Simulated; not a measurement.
# ZrSb4S3: competing structures

The calculation used DFT PBE, scalar-relativistic, plane waves, PAW. Settings: cutoff 420 eV, Γ-centred meshes spaced at most about 0.3 Å⁻¹, and about 0.25 Å⁻¹ or finer for metals (2π included), Gaussian smearing. No spin polarisation.

Formation energies are uncorrected and refer to the elements' standard structures at the same level.

These are static total energies at zero pressure. The comparison covers the computed candidates alone. No dispersion correction is applied, so the spacing and binding between layers, chains or molecules are poorly described (R-3m), and this can change margins and order among such cells. Spin–orbit coupling, which can matter for Sb, is left out. The reference form of S is held partly by dispersion forces, which this level lacks.

Invented guesses were relaxed alike, and ends that match in structure were merged. ΔE counts from the first row. Coordination counts S or Sb atoms around Zr (for each partner element, those within 1.25 times its shortest distance or 1.15 times the sum of covalent radii, where it is the nearest in units of that sum or under 1.3; a plus sign parts groups by distance over the sum of covalent radii).

```tsv
#	reached from	type and space group	atoms	Å³/atom	coordination	ΔE (meV/atom)	gap on mesh (eV)
1	KCd4P3 type (R-3m)	R-3m (No. 166)	8	27.4	Zr 6	0	0.00
2	random cell	C2/m (No. 12)	8	26.3	Zr 4+4	228	0.00
3	Sn4TeSe3 type (Pm)	Pm (No. 6)	8	26.7	Zr 7	262	0.00
```

The lowest: Space group R-3m (No. 166), trigonal, a = 3.747 Å, c = 54.090 Å. Zr has 6 S at 2.59 Å; around Sb on its first site lie 3 Sb at 2.98 Å; Sb on its second site has 3 S at 2.93 Å and 3 Sb at 2.98 Å; around S on a site of symmetry 3m lie 3 Zr at 2.59 Å; around S on a site of symmetry -3m lie 6 Sb at 2.93 Å. Its energy over the elements is −0.45 eV/atom. Whether it is stable depends on the other phases of the system, which aren't compared here. An observed structure of this formula, if there is one, may be missing.

```cif
data_structure
_symmetry_space_group_name_H-M 'R-3m:H'
_symmetry_Int_Tables_number 166
_cell_length_a 3.7470
_cell_length_b 3.7470
_cell_length_c 54.0904
_cell_angle_alpha 90.000
_cell_angle_beta 90.000
_cell_angle_gamma 120.000
_cell_volume 657.68
loop_
_atom_site_label
_atom_site_type_symbol
_atom_site_symmetry_multiplicity
_atom_site_Wyckoff_symbol
_atom_site_fract_x
_atom_site_fract_y
_atom_site_fract_z
_atom_site_occupancy
Zr1 Zr 3 b 0.33333 0.66667 0.16667 1
Sb1 Sb 6 c 0.00000 0.00000 0.07444 1
Sb2 Sb 6 c 0.00000 0.00000 0.29682 1
S1 S 6 c 0.00000 0.00000 0.19315 1
S2 S 3 a 0.00000 0.00000 0.00000 1
```

The second: Space group C2/m (No. 12), monoclinic, a = 5.977 Å, b = 16.095 Å, c = 5.070 Å, β = 120.2°. Around Zr lie 4 S at 2.51–2.53 Å and 4 Sb at 3.39 Å; Sb on a site of symmetry 2 has 4 S at 3.13–3.20 Å, 3 Sb at 3.18–3.28 Å and 2 Zr at 3.39 Å; Sb on a site of symmetry -1 has 2 S at 2.67 Å, 2 Sb at 2.99 Å and 2 Sb at 3.28 Å; S on a site of symmetry 2 is surrounded by 1 Zr at 2.51 Å, 2 Sb at 2.67 Å and 2 Sb at 3.13 Å; 1 more site not described. Counting S or Sb atoms around Zr, the first has Zr 6 and the second has Zr 4+4. The first holds Sb–Sb nets (shortest 2.98 Å); the second holds Sb–Sb chains (shortest 2.99 Å). Cells relaxed within their symmetry can be saddle points. Some structure types and database cells were kept out of the candidates from the start, so a known form may be missing.
